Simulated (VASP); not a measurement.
Runs of VASP 6.6.1 on C6H6. The cell holds a molecule in a box, 12 atoms: a = 15.147 Å, b = 15.647 Å, c = 16.147 Å, α = 90.00°, β = 90.00°, γ = 90.00°. 

| level | potentials or basis | gap on the mesh (eV) | largest force (eV/Å) |
| --- | --- | --- | --- |
| optB86b-vdW | VASP PAW PBE potentials, release 64 (C, H) | 5.09 | (b) |
| RPBE | VASP PAW PBE potentials, release 64 (C, H) | 5.11 | 0.27 |
| RPBE+D3(BJ) | VASP PAW PBE potentials, release 64 (C, H) | 5.11 | (a) |
| LDA | VASP PAW LDA potentials, release 64 (C, H) | 5.08 | 0.63 |
| PBE | VASP PAW PBE potentials, release 64 (C, H) | 5.10 | 0.03 |

Alike in all rows: task single point; no spin polarisation; cell as given; k mesh 1 × 1 × 1; cutoff (eV) 400; smearing gaussian 0.01 eV.

**Question.** Fill in the values left out.

**Answer.** (a) 0.13; (b) 0.07.

Caveats: the PAW data sets were made with another functional, which shifts forces and pressure a little (some runs).

A k mesh can miss the band edges.

Not every run made on this cell is shown here.

Run times: 5 timed runs behind this (inputs of 12 atoms) needed 81 s to 13 min of wall time each (median 1.7 min), on 4 MPI ranks of Intel Xeon Platinum 8559C (Emerald Rapids). Among them: LDA single point, 81 s; optB86b-vdW single point, 13 min. This isn't a like-for-like benchmark. The hosts were shared with other jobs.
